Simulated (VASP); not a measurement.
# Settings for MnS: exchange constants from collinear orders

MnS, R-3m (no. 166), 16 atoms in the cell. PBE, DFT+U, collinear orders mapped on a Heisenberg model; PAW potentials Mn_pv, S (PBE set). VASP 6.6.1.

Wanted: order energies within 2 meV per magnetic atom.

Supercell matrix: 2, 0, 0, 0, 2, 0, 0, 0, 2; U: 4 eV on Mn d; LDAUTYPE: 2.

POSCAR:
```
MnS
1.0
    3.6599920276      2.1130973824      5.9418405554
   -3.6599920276      2.1130973824      5.9418405554
    0.0000000000     -4.2261947646      5.9418405554
Mn S
8 8
Direct
    0.0000000000      0.0000000000      0.0000000000
    0.0000000000      0.0000000000      0.5000000000
    0.0000000000      0.5000000000      0.0000000000
    0.0000000000      0.5000000000      0.5000000000
    0.5000000000      0.0000000000      0.0000000000
    0.5000000000      0.0000000000      0.5000000000
    0.5000000000      0.5000000000      0.0000000000
    0.5000000000      0.5000000000      0.5000000000
    0.2500000000      0.2500000000      0.2500000000
    0.2500000000      0.2500000000      0.7500000000
    0.2500000000      0.7500000000      0.2500000000
    0.2500000000      0.7500000000      0.7500000000
    0.7500000000      0.2500000000      0.2500000000
    0.7500000000      0.2500000000      0.7500000000
    0.7500000000      0.7500000000      0.2500000000
    0.7500000000      0.7500000000      0.7500000000
```

The series start from Electronic algorithm: Normal; Density mixing: linear for magnets; Projectors in real space: false; Precision mode: Accurate; SCF threshold (eV): 1e-5; Cutoff (eV): 430; k-point spacing (1/Å): 0.5. Each series keeps the choices made before it, and each single choice may use up half of a tolerance. Times cover all steps of a run.

## Electronic algorithm

| Electronic algorithm | Order energies, largest deviation (meV per magnetic atom) | Time (s) |
|---|---|---|
| Normal | 0.0 | 342 |
| Fast | 0.0 | 295 |

Chosen: Normal; no other choice that stays within half of the tolerance saves 30 % of the time.

## Density mixing

| Density mixing | Order energies, largest deviation (meV per magnetic atom) | Time (s) |
|---|---|---|
| linear for magnets | 0.0 | 342 |
| default | 0.0 | 227 |
| AMIX 0.2, AMIX_MAG 0.8 | 0.0 | 273 |

Chosen: default, the fastest of those that stay within half of the tolerance.

## Projectors in real space

| Projectors in real space | Order energies, largest deviation (meV per magnetic atom) | Time (s) |
|---|---|---|
| false | 0.0 | 227 |
| Auto | 0.0 | 320 |

Chosen: false.

## Precision mode

| Precision mode | Order energies, largest deviation (meV per magnetic atom) | Time (s) |
|---|---|---|
| Accurate | 0.0 | 227 |
| Normal | 0.0 | 189 |

Chosen: Accurate.

## SCF threshold (eV)

| SCF threshold (eV) | Order energies, largest deviation (meV per magnetic atom) | Time (s) |
|---|---|---|
| 0.0001 | 0.0 | 234 |
| 1e-5 | 0.0 | 227 |
| 1e-6 (reference) | 0.0 | 296 |

Chosen: 0.0001, the loosest value from which every tighter one stays within half of the tolerance.

## Cutoff (eV)

| Cutoff (eV) | Order energies, largest deviation (meV per magnetic atom) |
|---|---|
| 300 | 0.4 |
| 360 | 0.3 |
| 430 | 0.1 |
| 520 | 0.0 |
| 600 (reference) | 0.0 |

Chosen: 300.

## k-point spacing (1/Å)

| k-point spacing (1/Å) | Order energies, largest deviation (meV per magnetic atom) |
|---|---|
| 0.7 | 13.4 |
| 0.5 | 1.5 |
| 0.4 | 1.5 |
| 0.3 | 0.2 |
| 0.24 (reference) | 0.0 |

Chosen: 0.3.

## All choices together

| Input | Order energies, largest deviation (meV per magnetic atom) |
|---|---|
| default cutoff, precision, smearing, threshold and mixing without LASPH on a coarse mesh (naive) | 1.4 |
| chosen settings | 0.2 |
| reference settings throughout | 0.0 |

The tolerance is met.

Values of the reference run: Order energies: 0, -66.1, -24.55, -66.76 meV per magnetic atom, against the parallel order.

## The input

INCAR.step1:
```
SYSTEM = MnS
ALGO     = Normal         ! electronic algorithm
EDIFF    = 1E-4           ! SCF threshold, eV
ENCUT    = 300            ! plane-wave cutoff, eV
GGA      = PE             ! functional
ISMEAR   = 0              ! smearing method
ISPIN    = 2              ! spin polarisation
LASPH    = .True.         ! aspherical terms in the spheres
LCHARG   = .False.        ! write CHGCAR
LDAU     = .True.         ! DFT+U
LDAUJ    = 0 0          
LDAUL    = 2 -1           ! shell
LDAUPRINT= 1            
LDAUTYPE = 2            
LDAUU    = 4 0            ! U, eV
LMAXMIX  = 4              ! l up to which the mixer works
LORBIT   = 11             ! projections on sites
LREAL    = .False.        ! projectors in reciprocal space
LWAVE    = .False.        ! write WAVECAR
MAGMOM   = 5 5 5 5 5 5 5 5 0 0 0 0 0 0 0 0 ! initial moments
NELM     = 200            ! most SCF steps
PREC     = Accurate       ! precision mode
SIGMA    = 0.05           ! smearing width, eV
```

INCAR.step2, as INCAR.step1 but for:
```
- MAGMOM = 5 5 5 5 5 5 5 5 0 0 0 0 0 0 0 0
+ MAGMOM = 5 5 5 5 -5 -5 -5 -5 0 0 0 0 0 0 0 0
```

INCAR.step3 to INCAR.step4 change the same tag again: MAGMOM = 5 5 -5 -5 -5 -5 5 5 0 0 0 0 0 0 0 0, 5 -5 -5 5 -5 5 5 -5 0 0 0 0 0 0 0 0.

KPOINTS:
```
Automatic mesh
0
Gamma
  4 4 4
  0 0 0
```

Commands (each step's output is kept before the next begins):
```
cat potpaw_PBE.64/Mn_pv/POTCAR potpaw_PBE.64/S/POTCAR > POTCAR
cp INCAR.step1 INCAR
mpirun -np 4 vasp_std > vasp.out
rm WAVECAR CHG
cp INCAR.step2 INCAR
mpirun -np 4 vasp_std > vasp.out
rm WAVECAR CHG
cp INCAR.step3 INCAR
mpirun -np 4 vasp_std > vasp.out
rm WAVECAR CHG
cp INCAR.step4 INCAR
mpirun -np 4 vasp_std > vasp.out
```

The naive input happens to agree within the tolerance here, in 79 s.

Limits: There are as many constants as energy differences, so the fit has no check of its own; mean-field theory gives too high a temperature for these constants; only collinear orders were run; these are results with U (4 eV on Mn d).

The chosen input took VASP 6.6.1 267 s on 4 cores (Intel Xeon 6975P-C (Granite Rapids)), a shared host.
